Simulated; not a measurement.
# ThPb3 (AuCu3 type): zero-pressure volume and bulk modulus with r²SCAN + D4

What volume and stiffness does r²SCAN + D4 give for ThPb3 (AuCu3 type)?

Program: an electronic-structure code. Level of theory: DFT r²SCAN + D4, scalar-relativistic, plane waves, PAW. These are calculated values, not measurements.

**1. The structure to begin with**

Symmetry: Pm-3m, No. 221, cubic system. Conventional cell: a = 4.855 Å, b = 4.855 Å, c = 4.855 Å, α = 90.00°, β = 90.00°, γ = 90.00°. Th (site symmetry m-3m) is surrounded by 12 Pb at 3.43 Å. Pb (site symmetry 4/mmm) has 4 Th at 3.43 Å and 8 Pb at 3.43 Å as nearest neighbours.

As a file:

```
Th Pb
1.0
     4.85500    0.00000    0.00000
     0.00000    4.85500    0.00000
     0.00000    0.00000    4.85500
Th Pb
1 3
Direct
  0.00000 0.00000 0.00000
  0.00000 0.50000 0.50000
  0.50000 0.50000 0.00000
  0.50000 0.00000 0.50000
```

An earlier run on this cell at PBE gave 2.52 GPa at 28.609 Å³/atom (6×6×6 mesh), metallic.

**2. At the given cell**

File input.yaml:

```yaml
crystal:
  lattice:
    - [4.8549982128, 0.0, 0.0]
    - [0.0, 4.8549982128, 0.0]
    - [0.0, 0.0, 4.8549982128]
  atoms:
    - { symbol: Th, position: [0.0, 0.0, 0.0] }
    - { symbol: Pb, position: [0.0, 0.5, 0.5] }
    - { symbol: Pb, position: [0.5, 0.5, 0.0] }
    - { symbol: Pb, position: [0.5, 0.0, 0.5] }
basis:
  ecutwfc: 500
  ecutrho_ratio: 4
kpoints:
  mp_grid: { grid: [6, 6, 6] }
hamiltonian:
  xc: r2scan
  dispersion: d4
scf:
  occupations: { method: gaussian, width: 0.05 }
output:
  forces: true
  stress: true
  eigenvalues: true
```

On the command line:

```
dft run input.yaml --threads 4 --pin off --max-ram 6144MiB --backend cpu --events-out ev --progress --plain --runs-dir out
```

The program printed, cut to the lines that bear on the results:

```text
Warning: RAYON_NUM_THREADS=4 ignored (pool sized by the plan → 4); use --threads N
[...]
Pseudopotentials: kind: paw
Pseudopotential: Th, paw, valence charge 12, recommended cutoff 500 eV (meta_gga), Th.paw
Pseudopotential: Pb, paw, valence charge 14, recommended cutoff 500 eV (meta_gga), Pb.paw
Functional definition: r2SCAN
[...]
Crystal: 4 atoms, lattice volume = 114.437 Å³
Basis set: ecut = 500 eV, 2945 PW (Γ), exchange–correlation on 144×144×144 points (64 copies of the dense FFT grid, shifted against one another)
Bands: 33, of which v1, the nominal top of the filled ones, is band 27 counted from 1 (26 counted from 0)
Symmetry: 48 space group operations
Space group: Pm-3m (ITA 221), of the structure as read, at distance tolerance 4.9e-5 Å
k-points: 20 of 216
[...]
SCF iter   1: F=—  HF=-49009.054575 eV  |F-HF|=—  |Δ(HF+E_count)|=         —  Δρ=1.17e-2  dr2=3.73e-1  dr2_τ=2.25e-2  ethr=1.77e-3  ⟨swp⟩=6.3  Hψ=2860  notcnv=0
[...]
SCF iter   8: F=-49009.044097 eV  HF=-49009.044097 eV  |F-HF|=4.89e-9  |Δ(HF+E_count)|=   2.55e-7  Δρ=3.41e-6  dr2=2.10e-8  dr2_τ=2.68e-10  ethr=1.85e-10  ⟨swp⟩=12.8  Hψ=3364  notcnv=0
[...]
SCF converged after 8 iterations
Free energy (F): -49009.044097 eV
[...]
E sigma→0 (E₀):  -49009.040779 eV
Entropy (-TS):   -0.006637 eV (-1.659 meV/atom)
Fermi energy:    13.455419 eV
[...]
--- Forces (eV/Å), atoms counted from 1 ---
  atom   1  Th    -0.00000000     0.00000000     0.00000000
  atom   2  Pb     0.00000000    -0.00000000     0.00000000
  atom   3  Pb     0.00000000     0.00000000    -0.00000000
  atom   4  Pb    -0.00000000    -0.00000000     0.00000000
[...]
--- Stress (GPa, compression-positive) ---
        0.746476       0.000000       0.000000
        0.000000       0.746476      -0.000000
        0.000000      -0.000000       0.746476
  P = ⅓ Tr σ = 0.7465 GPa (7.465 kbar)
--- Band table (eV; the first three rows and the last of 20) ---
[...]
```

Wall time 3.6 s (4 threads of Arm Neoverse V1, shared host); peak memory 0.68 GiB.

Read off: volume 28.609 Å³/atom, pressure 0.75 GPa, a metal on this mesh.

**3. Stepping to 28.752 Å³/atom**

input.yaml, as its differences from that of step 2:

```diff
@@ -2,5 +2,5 @@
   lattice:
-    - [4.8549982128, 0.0, 0.0]
-    - [0.0, 4.8549982128, 0.0]
-    - [0.0, 0.0, 4.8549982128]
+    - [4.8630385354, 0.0, 0.0]
+    - [0.0, 4.8630385354, 0.0]
+    - [0.0, 0.0, 4.8630385354]
   atoms:
```

On the command line:

```
dft run input.yaml --threads 4 --pin off --max-ram 6144MiB --backend cpu --events-out ev --progress --plain --runs-dir out
```

The program printed, cut to the lines that bear on the results:

```text
Warning: RAYON_NUM_THREADS=4 ignored (pool sized by the plan → 4); use --threads N
[...]
Pseudopotentials: kind: paw
Pseudopotential: Th, paw, valence charge 12, recommended cutoff 500 eV (meta_gga), Th.paw
Pseudopotential: Pb, paw, valence charge 14, recommended cutoff 500 eV (meta_gga), Pb.paw
Functional definition: r2SCAN
[...]
Crystal: 4 atoms, lattice volume = 115.007 Å³
Basis set: ecut = 500 eV, 2945 PW (Γ), exchange–correlation on 144×144×144 points (64 copies of the dense FFT grid, shifted against one another)
Bands: 33, of which v1, the nominal top of the filled ones, is band 27 counted from 1 (26 counted from 0)
Symmetry: 48 space group operations
Space group: Pm-3m (ITA 221), of the structure as read, at distance tolerance 4.9e-5 Å
k-points: 20 of 216
[...]
SCF iter   1: F=—  HF=-49009.059287 eV  |F-HF|=—  |Δ(HF+E_count)|=         —  Δρ=1.17e-2  dr2=3.79e-1  dr2_τ=2.23e-2  ethr=1.77e-3  ⟨swp⟩=6.2  Hψ=2845  notcnv=0
[...]
SCF iter   8: F=-49009.046160 eV  HF=-49009.046160 eV  |F-HF|=4.72e-9  |Δ(HF+E_count)|=   2.69e-7  Δρ=3.40e-6  dr2=2.11e-8  dr2_τ=2.75e-10  ethr=1.85e-10  ⟨swp⟩=12.7  Hψ=3278  notcnv=0
[...]
SCF converged after 8 iterations
Free energy (F): -49009.046160 eV
[...]
E sigma→0 (E₀):  -49009.042853 eV
Entropy (-TS):   -0.006612 eV (-1.653 meV/atom)
Fermi energy:    13.373785 eV
[...]
--- Forces (eV/Å), atoms counted from 1 ---
  atom   1  Th     0.00000000     0.00000000    -0.00000000
  atom   2  Pb     0.00000000     0.00000000    -0.00000000
  atom   3  Pb     0.00000000     0.00000000     0.00000000
  atom   4  Pb    -0.00000000    -0.00000000    -0.00000000
[...]
--- Stress (GPa, compression-positive) ---
        0.408750      -0.000000       0.000000
       -0.000000       0.408750       0.000000
        0.000000       0.000000       0.408750
  P = ⅓ Tr σ = 0.4088 GPa (4.088 kbar)
--- Band table (eV; the first three rows and the last of 20) ---
[...]
```

Run time: 3.5 s. Hardware: 4 threads of Arm Neoverse V1, shared host; peak memory 0.67 GiB.

Result: volume 28.752 Å³/atom, pressure 0.41 GPa, no gap.

**4. Stepping to 28.929 Å³/atom**

input.yaml, as its differences from that of step 3:

```diff
@@ -2,5 +2,5 @@
   lattice:
-    - [4.8630385354, 0.0, 0.0]
-    - [0.0, 4.8630385354, 0.0]
-    - [0.0, 0.0, 4.8630385354]
+    - [4.8730348066, 0.0, 0.0]
+    - [0.0, 4.8730348066, 0.0]
+    - [0.0, 0.0, 4.8730348066]
   atoms:
```

On the command line:

```
dft run input.yaml --threads 4 --pin off --max-ram 6144MiB --backend cpu --events-out ev --progress --plain --runs-dir out
```

The program printed, cut to the lines that bear on the results:

```text
Warning: RAYON_NUM_THREADS=4 ignored (pool sized by the plan → 4); use --threads N
[...]
Pseudopotentials: kind: paw
Pseudopotential: Th, paw, valence charge 12, recommended cutoff 500 eV (meta_gga), Th.paw
Pseudopotential: Pb, paw, valence charge 14, recommended cutoff 500 eV (meta_gga), Pb.paw
Functional definition: r2SCAN
[...]
Crystal: 4 atoms, lattice volume = 115.717 Å³
Basis set: ecut = 500 eV, 2945 PW (Γ), exchange–correlation on 144×144×144 points (64 copies of the dense FFT grid, shifted against one another)
Bands: 33, of which v1, the nominal top of the filled ones, is band 27 counted from 1 (26 counted from 0)
Symmetry: 48 space group operations
Space group: Pm-3m (ITA 221), of the structure as read, at distance tolerance 4.9e-5 Å
k-points: 20 of 216
[...]
SCF iter   1: F=—  HF=-49009.063585 eV  |F-HF|=—  |Δ(HF+E_count)|=         —  Δρ=1.17e-2  dr2=3.86e-1  dr2_τ=2.21e-2  ethr=1.77e-3  ⟨swp⟩=6.2  Hψ=2834  notcnv=0
[...]
SCF iter   8: F=-49009.047061 eV  HF=-49009.047061 eV  |F-HF|=4.10e-9  |Δ(HF+E_count)|=   2.79e-7  Δρ=3.31e-6  dr2=1.89e-8  dr2_τ=2.44e-10  ethr=1.85e-10  ⟨swp⟩=12.9  Hψ=3296  notcnv=0
[...]
SCF converged after 8 iterations
Free energy (F): -49009.047061 eV
[...]
E sigma→0 (E₀):  -49009.043783 eV
Entropy (-TS):   -0.006555 eV (-1.639 meV/atom)
Fermi energy:    13.273150 eV
[...]
--- Forces (eV/Å), atoms counted from 1 ---
  atom   1  Th     0.00000000     0.00000000    -0.00000000
  atom   2  Pb     0.00000000    -0.00000000    -0.00000000
  atom   3  Pb     0.00000000     0.00000000     0.00000000
  atom   4  Pb     0.00000000    -0.00000000     0.00000000
[...]
--- Stress (GPa, compression-positive) ---
       -0.000149       0.000000       0.000000
       -0.000000      -0.000149      -0.000000
        0.000000      -0.000000      -0.000149
  P = ⅓ Tr σ = -0.0001 GPa (-0.001 kbar)
--- Band table (eV; the first three rows and the last of 20) ---
[...]
```

Wall time 3.5 s (4 threads of Arm Neoverse V1, shared host); peak memory 0.67 GiB.

In short: volume 28.929 Å³/atom, pressure 0.00 GPa, metallic.

**5. Volume × 0.98 of the new zero**

input.yaml, as its differences from that of step 4:

```diff
@@ -2,5 +2,5 @@
   lattice:
-    - [4.8730348066, 0.0, 0.0]
-    - [0.0, 4.8730348066, 0.0]
-    - [0.0, 0.0, 4.8730348066]
+    - [4.8403288896, 0.0, 0.0]
+    - [0.0, 4.8403288896, 0.0]
+    - [0.0, 0.0, 4.8403288896]
   atoms:
```

On the command line:

```
dft run input.yaml --threads 4 --pin off --max-ram 6144MiB --backend cpu --events-out ev --progress --plain --runs-dir out
```

The program printed, cut to the lines that bear on the results:

```text
Warning: RAYON_NUM_THREADS=4 ignored (pool sized by the plan → 4); use --threads N
[...]
Pseudopotentials: kind: paw
Pseudopotential: Th, paw, valence charge 12, recommended cutoff 500 eV (meta_gga), Th.paw
Pseudopotential: Pb, paw, valence charge 14, recommended cutoff 500 eV (meta_gga), Pb.paw
Functional definition: r2SCAN
[...]
Crystal: 4 atoms, lattice volume = 113.403 Å³
Basis set: ecut = 500 eV, 2897 PW (Γ), exchange–correlation on 144×144×144 points (64 copies of the dense FFT grid, shifted against one another)
Bands: 33, of which v1, the nominal top of the filled ones, is band 27 counted from 1 (26 counted from 0)
Symmetry: 48 space group operations
Space group: Pm-3m (ITA 221), of the structure as read, at distance tolerance 4.8e-5 Å
k-points: 20 of 216
[...]
SCF iter   1: F=—  HF=-49009.042634 eV  |F-HF|=—  |Δ(HF+E_count)|=         —  Δρ=1.17e-2  dr2=3.62e-1  dr2_τ=2.28e-2  ethr=1.77e-3  ⟨swp⟩=6.3  Hψ=2866  notcnv=0
[...]
SCF iter   8: F=-49009.037240 eV  HF=-49009.037240 eV  |F-HF|=1.22e-9  |Δ(HF+E_count)|=   2.37e-7  Δρ=3.17e-6  dr2=1.55e-8  dr2_τ=2.05e-10  ethr=1.85e-10  ⟨swp⟩=12.8  Hψ=3355  notcnv=0
[...]
SCF converged after 8 iterations
Free energy (F): -49009.037240 eV
[...]
E sigma→0 (E₀):  -49009.033931 eV
Entropy (-TS):   -0.006616 eV (-1.654 meV/atom)
Fermi energy:    13.605977 eV
[...]
--- Forces (eV/Å), atoms counted from 1 ---
  atom   1  Th    -0.00000000     0.00000000     0.00000000
  atom   2  Pb     0.00000000     0.00000000    -0.00000000
  atom   3  Pb     0.00000000    -0.00000000     0.00000000
  atom   4  Pb    -0.00000000    -0.00000000     0.00000000
[...]
--- Stress (GPa, compression-positive) ---
        1.383579      -0.000000       0.000000
       -0.000000       1.383579       0.000000
        0.000000       0.000000       1.383579
  P = ⅓ Tr σ = 1.3836 GPa (13.836 kbar)
--- Band table (eV; the first three rows and the last of 20) ---
[...]
```

Run time: 3.5 s. Hardware: 4 threads of Arm Neoverse V1, shared host; peak memory 0.67 GiB.

This gives: volume 28.351 Å³/atom, pressure 1.38 GPa, metallic.

**6. Volume × 1.02 of the new zero**

input.yaml, as its differences from that of step 5:

```diff
@@ -2,5 +2,5 @@
   lattice:
-    - [4.8403288896, 0.0, 0.0]
-    - [0.0, 4.8403288896, 0.0]
-    - [0.0, 0.0, 4.8403288896]
+    - [4.9053075008, 0.0, 0.0]
+    - [0.0, 4.9053075008, 0.0]
+    - [0.0, 0.0, 4.9053075008]
   atoms:
```

On the command line:

```
dft run input.yaml --threads 4 --pin off --max-ram 6144MiB --backend cpu --events-out ev --progress --plain --runs-dir out
```

The program printed, cut to the lines that bear on the results:

```text
Warning: RAYON_NUM_THREADS=4 ignored (pool sized by the plan → 4); use --threads N
[...]
Pseudopotentials: kind: paw
Pseudopotential: Th, paw, valence charge 12, recommended cutoff 500 eV (meta_gga), Th.paw
Pseudopotential: Pb, paw, valence charge 14, recommended cutoff 500 eV (meta_gga), Pb.paw
Functional definition: r2SCAN
[...]
Crystal: 4 atoms, lattice volume = 118.032 Å³
Basis set: ecut = 500 eV, 2945 PW (Γ), exchange–correlation on 144×144×144 points (64 copies of the dense FFT grid, shifted against one another)
Bands: 33, of which v1, the nominal top of the filled ones, is band 27 counted from 1 (26 counted from 0)
Symmetry: 48 space group operations
Space group: Pm-3m (ITA 221), of the structure as read, at distance tolerance 4.9e-5 Å
k-points: 20 of 216
[...]
SCF iter   1: F=—  HF=-49009.064302 eV  |F-HF|=—  |Δ(HF+E_count)|=         —  Δρ=1.17e-2  dr2=4.10e-1  dr2_τ=2.15e-2  ethr=1.77e-3  ⟨swp⟩=6.1  Hψ=2808  notcnv=0
[...]
SCF iter   8: F=-49009.037932 eV  HF=-49009.037932 eV  |F-HF|=1.33e-8  |Δ(HF+E_count)|=   9.12e-7  Δρ=5.83e-6  dr2=4.10e-8  dr2_τ=4.40e-10  ethr=1.85e-10  ⟨swp⟩=11.5  Hψ=4085  notcnv=0
[...]
SCF converged after 8 iterations
Free energy (F): -49009.037932 eV
[...]
E sigma→0 (E₀):  -49009.034781 eV
Entropy (-TS):   -0.006302 eV (-1.576 meV/atom)
Fermi energy:    12.954452 eV
[...]
--- Forces (eV/Å), atoms counted from 1 ---
  atom   1  Th    -0.00000000     0.00000000    -0.00000000
  atom   2  Pb     0.00000000     0.00000000    -0.00000000
  atom   3  Pb     0.00000000     0.00000000     0.00000000
  atom   4  Pb     0.00000000    -0.00000000    -0.00000000
[...]
--- Stress (GPa, compression-positive) ---
       -1.240928      -0.000000       0.000000
       -0.000000      -1.240928      -0.000000
        0.000000      -0.000000      -1.240928
  P = ⅓ Tr σ = -1.2409 GPa (-12.409 kbar)
--- Band table (eV; the first three rows and the last of 20) ---
[...]
```

Run time: 3.7 s. Hardware: 4 threads of Arm Neoverse V1, shared host; peak memory 0.68 GiB.

Result: volume 29.508 Å³/atom, pressure -1.24 GPa, no gap.

**7. Volume × 0.96 of the new zero**

input.yaml, as its differences from that of step 6:

```diff
@@ -2,5 +2,5 @@
   lattice:
-    - [4.9053075008, 0.0, 0.0]
-    - [0.0, 4.9053075008, 0.0]
-    - [0.0, 0.0, 4.9053075008]
+    - [4.8071749115, 0.0, 0.0]
+    - [0.0, 4.8071749115, 0.0]
+    - [0.0, 0.0, 4.8071749115]
   atoms:
```

On the command line:

```
dft run input.yaml --threads 4 --pin off --max-ram 6144MiB --backend cpu --events-out ev --progress --plain --runs-dir out
```

The program printed, cut to the lines that bear on the results:

```text
Warning: RAYON_NUM_THREADS=4 ignored (pool sized by the plan → 4); use --threads N
[...]
Pseudopotentials: kind: paw
Pseudopotential: Th, paw, valence charge 12, recommended cutoff 500 eV (meta_gga), Th.paw
Pseudopotential: Pb, paw, valence charge 14, recommended cutoff 500 eV (meta_gga), Pb.paw
Functional definition: r2SCAN
[...]
Crystal: 4 atoms, lattice volume = 111.089 Å³
Basis set: ecut = 500 eV, 2801 PW (Γ), exchange–correlation on 144×144×144 points (64 copies of the dense FFT grid, shifted against one another)
Bands: 33, of which v1, the nominal top of the filled ones, is band 27 counted from 1 (26 counted from 0)
Symmetry: 48 space group operations
Space group: Pm-3m (ITA 221), of the structure as read, at distance tolerance 4.8e-5 Å
k-points: 20 of 216
[...]
SCF iter   1: F=—  HF=-49008.999699 eV  |F-HF|=—  |Δ(HF+E_count)|=         —  Δρ=1.16e-2  dr2=3.35e-1  dr2_τ=2.37e-2  ethr=1.77e-3  ⟨swp⟩=6.3  Hψ=2848  notcnv=0
[...]
SCF iter   8: F=-49009.006298 eV  HF=-49009.006298 eV  |F-HF|=2.55e-9  |Δ(HF+E_count)|=   1.56e-7  Δρ=2.56e-6  dr2=8.99e-9  dr2_τ=1.96e-10  ethr=1.85e-10  ⟨swp⟩=12.5  Hψ=3254  notcnv=0
[...]
SCF converged after 8 iterations
Free energy (F): -49009.006298 eV
[...]
E sigma→0 (E₀):  -49009.003213 eV
Entropy (-TS):   -0.006172 eV (-1.543 meV/atom)
Fermi energy:    13.954241 eV
[...]
--- Forces (eV/Å), atoms counted from 1 ---
  atom   1  Th     0.00000000     0.00000000     0.00000000
  atom   2  Pb     0.00000000     0.00000000    -0.00000000
  atom   3  Pb    -0.00000000    -0.00000000     0.00000000
  atom   4  Pb     0.00000000    -0.00000000     0.00000000
[...]
--- Stress (GPa, compression-positive) ---
        2.930967      -0.000000       0.000000
       -0.000000       2.930967      -0.000000
        0.000000      -0.000000       2.930967
  P = ⅓ Tr σ = 2.9310 GPa (29.310 kbar)
--- Band table (eV; the first three rows and the last of 20) ---
[...]
```

Run time: 3.5 s. Hardware: 4 threads of Arm Neoverse V1, shared host; peak memory 0.69 GiB.

Result: volume 27.772 Å³/atom, pressure 2.93 GPa, no gap.

**8. Volume × 1.04 of the new zero**

input.yaml, as its differences from that of step 7:

```diff
@@ -2,5 +2,5 @@
   lattice:
-    - [4.8071749115, 0.0, 0.0]
-    - [0.0, 4.8071749115, 0.0]
-    - [0.0, 0.0, 4.8071749115]
+    - [4.9371610394, 0.0, 0.0]
+    - [0.0, 4.9371610394, 0.0]
+    - [0.0, 0.0, 4.9371610394]
   atoms:
```

On the command line:

```
dft run input.yaml --threads 4 --pin off --max-ram 6144MiB --backend cpu --events-out ev --progress --plain --runs-dir out
```

The program printed, cut to the lines that bear on the results:

```text
Warning: RAYON_NUM_THREADS=4 ignored (pool sized by the plan → 4); use --threads N
[...]
Pseudopotentials: kind: paw
Pseudopotential: Th, paw, valence charge 12, recommended cutoff 500 eV (meta_gga), Th.paw
Pseudopotential: Pb, paw, valence charge 14, recommended cutoff 500 eV (meta_gga), Pb.paw
Functional definition: r2SCAN
[...]
Crystal: 4 atoms, lattice volume = 120.346 Å³
Basis set: ecut = 500 eV, 3071 PW (Γ), exchange–correlation on 160×160×160 points (64 copies of the dense FFT grid, shifted against one another)
Bands: 33, of which v1, the nominal top of the filled ones, is band 27 counted from 1 (26 counted from 0)
Symmetry: 48 space group operations
Space group: Pm-3m (ITA 221), of the structure as read, at distance tolerance 4.9e-5 Å
k-points: 20 of 216
[...]
SCF iter   1: F=—  HF=-49009.047568 eV  |F-HF|=—  |Δ(HF+E_count)|=         —  Δρ=1.17e-2  dr2=4.31e-1  dr2_τ=2.09e-2  ethr=1.77e-3  ⟨swp⟩=6.2  Hψ=2825  notcnv=0
[...]
SCF iter   8: F=-49009.011839 eV  HF=-49009.011839 eV  |F-HF|=1.58e-8  |Δ(HF+E_count)|=   1.15e-6  Δρ=6.25e-6  dr2=4.80e-8  dr2_τ=5.37e-10  ethr=1.85e-10  ⟨swp⟩=11.1  Hψ=4166  notcnv=0
[...]
SCF converged after 8 iterations
Free energy (F): -49009.011839 eV
[...]
E sigma→0 (E₀):  -49009.008772 eV
Entropy (-TS):   -0.006133 eV (-1.533 meV/atom)
Fermi energy:    12.648399 eV
[...]
--- Forces (eV/Å), atoms counted from 1 ---
  atom   1  Th    -0.00000000     0.00000000    -0.00000000
  atom   2  Pb     0.00000000    -0.00000000     0.00000000
  atom   3  Pb    -0.00000000    -0.00000000    -0.00000000
  atom   4  Pb    -0.00000000    -0.00000000    -0.00000000
[...]
--- Stress (GPa, compression-positive) ---
       -2.352071      -0.000000       0.000000
        0.000000      -2.352071       0.000000
        0.000000       0.000000      -2.352071
  P = ⅓ Tr σ = -2.3521 GPa (-23.521 kbar)
--- Band table (eV; the first three rows and the last of 20) ---
[...]
```

Wall time 4.1 s (4 threads of Arm Neoverse V1, shared host); peak memory 0.76 GiB.

This gives: volume 30.087 Å³/atom, pressure -2.35 GPa, a metal on this mesh.

**9. Energy and pressure against volume**

Energies have the smearing extrapolated to zero and count from the lowest point.

```tsv
volume (Å³/atom)	energy (meV/atom)	pressure (GPa)
27.772	10.14	2.93
28.351	2.46	1.38
28.929	0.00	0.00
29.508	2.25	-1.24
30.087	8.75	-2.35
```

volume (Å³/atom), energy (meV/atom) and a bar:
```
    27.77       10.1 ##############################
    28.35        2.5 #######
    28.93        0.0 
    29.51        2.3 #######
    30.09        8.8 ##########################
```

**10. What came out**

```
         quantity           value
               V0  28.933 Å³/atom
               B0          65 GPa
  gap on the mesh    none (metal)
dispersion energy   -154 meV/atom
      time in all            26 s
```

**Reading.** r²SCAN + D4 puts the minimum at 28.93 Å³/atom, +1.1 % from the cell given, which stood at 2.5 GPa under PBE, with a bulk modulus of 65 GPa. Spin–orbit coupling is left out, though the cell holds Th; in elements this heavy it can shift levels and gaps by tenths of an eV.
